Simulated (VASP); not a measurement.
In TiFe (CsCl type) the Ti atom of the primitive cell, with all its periodic images, is moved by 0.06 Å along [111].

```
CELL_PARAMETERS angstrom
2.95000 0.00000 0.00000
0.00000 2.95000 0.00000
0.00000 0.00000 2.95000
ATOMIC_POSITIONS crystal
Ti 0.01174 0.01174 0.01174
Fe 0.50000 0.50000 0.50000
```

Theory: VASP, PBE, plane waves, standard recommended PAW potentials.

Cutoff 381 eV; orbitals from an earlier step on the same cell; potentials Ti_sv Fe_pv; PREC = Accurate; k-mesh 4×4×4 Γ-centred; Fermi–Dirac smearing of 0.1 eV; no spin polarisation.

(1) What force results?

Answers

(1) The force on it along the displacement is -0.3996 eV/Å, a force constant of 6.66 eV/Å².

```json
{"atom": "Ti1", "Fx (eV/Å)": "-0.2307", "Fy (eV/Å)": "-0.2307", "Fz (eV/Å)": "-0.2307"}
{"atom": "Fe2", "Fx (eV/Å)": "0.2307", "Fy (eV/Å)": "0.2307", "Fz (eV/Å)": "0.2307"}
```

The k-mesh is coarse, so these values belong to this mesh and can lie far from the converged ones.

Run time: the VASP run behind this (2 atoms in its input) took 4.9 s on one MPI rank (processor not recorded). Launch command: `vasp_std`. The host was shared, so the time is rough.
